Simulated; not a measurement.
input.yaml

```yaml
crystal:
  lattice:
    - [0.0, 2.1203005705, 2.1203005705]
    - [2.1203005705, 0.0, 2.1203005705]
    - [2.1203005705, 2.1203005705, 0.0]
  atoms:
    - { symbol: Ta, position: [0.0, 0.0, 0.0] }
hamiltonian:
  xc: revpbe
  pseudopotentials:
    kind: paw
    paw:
      Ta: "pseudopotentials/Ta.paw"
basis:
  ecutwfc: 420
  fft_grid_basis: typed
kpoints:
  mp_grid: { grid: [21, 21, 21], shift: [0, 0, 0] }
magnetization:
  spin_polarized: false
scf:
  occupations: { method: fermi_dirac, width: 0.1 }
```

Terminal output

```
Engine: dft, aarch64-unknown-linux-gnu
Pseudopotentials: kind: paw
Pseudopotential: Ta, paw, valence charge 13, recommended cutoff 420 eV (normal) 
Functional definition: revPBE
  parameter kappa = 1.245
  parameter beta = 0.06672455060314922
  exchange = pbe_x(kappa = kappa, mu = beta*pi^2/3)
  correlation = pbe_c(beta = beta)
Crystal: 1 atoms, lattice volume = 19.064 Å³
Basis set: ecut = 420 eV, 339 PW (Γ)
Bands: 11, of which v1, the nominal top of the filled ones, is band 7 counted from 1 (6 counted from 0)
Symmetry: 48 space group operations
Space group: Fm-3m (ITA 225), of the structure as read, at distance tolerance 2.7e-5 Å
k-points: 286 of 9261
Non-local potential: Ta, projectors of the file, l = 0: 3, l = 1: 2, l = 2: 2, l = 3: 1
PAW form: soft (Blöchl's): semilocal exchange-correlation on the pseudo side does not see the compensation charge
PAW frozen core: Ta, regenerated for the run's functional, and the local potential with it (the file was generated under x = pbe(κ = 0.804, μ = 0.2195149727645171), c = pbe(β = 0.06672455060314922))
PAW one-centre angular grid: Ta, 590 points (default); XC on 64 Gauss nodes
Initial density: superposition of atomic densities (neutral atoms: chi_scale 0, normalization atom), corrected by the library's trained network
Initial wavefunctions: pseudopotential atomic-orbital guess
Functional: x = revpbe(κ = 1.245, μ = 0.2195149727645171), c = pbe(β = 0.06672455060314922)
SCF iter   1: F=—  HF=-9940.975461 eV  |F-HF|=—  |Δ(HF+E_count)|=         —  Δρ=3.38e-3  dr2=9.71e-4  ethr=1.77e-3  ⟨swp⟩=5.1  Hψ=17646  notcnv=0
SCF iter   2: F=—  HF=-9940.975785 eV  |F-HF|=—  |Δ(HF+E_count)|=   3.24e-4  Δρ=1.86e-3  dr2=2.61e-4  ethr=7.47e-6  ⟨swp⟩=2.5  Hψ=6772  notcnv=0
SCF iter   3: F=—  HF=-9940.975972 eV  |F-HF|=—  |Δ(HF+E_count)|=   1.87e-4  Δρ=2.65e-4  dr2=6.79e-6  ethr=2.01e-6  ⟨swp⟩=2.0  Hψ=4681  notcnv=0
SCF iter   4: F=—  HF=-9940.975969 eV  |F-HF|=—  |Δ(HF+E_count)|=   3.73e-6  Δρ=9.30e-5  dr2=4.78e-7  ethr=5.22e-8  ⟨swp⟩=2.1  Hψ=4627  notcnv=0
iter 5 did not close the SCF: its close was put off for the readings that it lacked (scf_convergence_deferred on its scf_iter line)
SCF iter   5: F=-9940.975969 eV  HF=-9940.975969 eV  |F-HF|=3.09e-9  |Δ(HF+E_count)|=   1.75e-7  Δρ=2.00e-5  dr2=3.88e-8  ethr=3.68e-9  ⟨swp⟩=2.9  Hψ=4742  notcnv=0
SCF iter   6: F=-9940.975969 eV  HF=-9940.975969 eV  |F-HF|=7.82e-10  |Δ(HF+E_count)|=  1.64e-11  Δρ=5.93e-6  dr2=2.44e-9  ethr=2.98e-10  ⟨swp⟩=1.0  Hψ=7941  notcnv=0
SCF 1 converged in 6 iterations: F = -9940.975969 eV  dr2 = 2.44e-9
SCF converged after 6 iterations
Free energy (F): -9940.975969 eV
Harris-Foulkes:  -9940.975969 eV  (|F-HF|=7.82e-10)
Internal energy: -9940.935007 eV  (E = F + TS)
E sigma→0 (E₀):  -9940.955488 eV
Entropy (-TS):   -0.040962 eV (-40.962 meV/atom)
Fermi energy:    17.909930 eV
--- Per-component energies (eV) ---
  E_band       = -118.406333
  E_kinetic    = 364.433017
  E_local      = -578.974858  (includes V_loc(G=0)·N_el)
  E_nonlocal   = 13.380294
  E_hartree    = 198.894135
  E_xc         = -218.147364
  E_vxc        = -203.213339  (∫ρ·V_xc dr)
  E_paw        = -8404.951115  (= ΣΔE_a)
  E_vpaw       = -111.819891  (= ΣTr[D̂ρ^β])
  E_aug_tail   = 0.000155  (compensation charges beyond the density's cutoff)
  E_ewald      = -1315.549998
  E_core_change = -0.019271  (= ΣΔE_core)
  E_smearing   = -0.040962  (= −TS)
  E_closure    = 0.000000  (closes the sum)
  Σ components = -9940.975969   (vs F -9940.975969, Δ=0.00e0)
```

Run time: the run behind this took 1.4 s of wall time on 2 threads of Arm Neoverse V2. The host was shared with other jobs. The program was a development build.
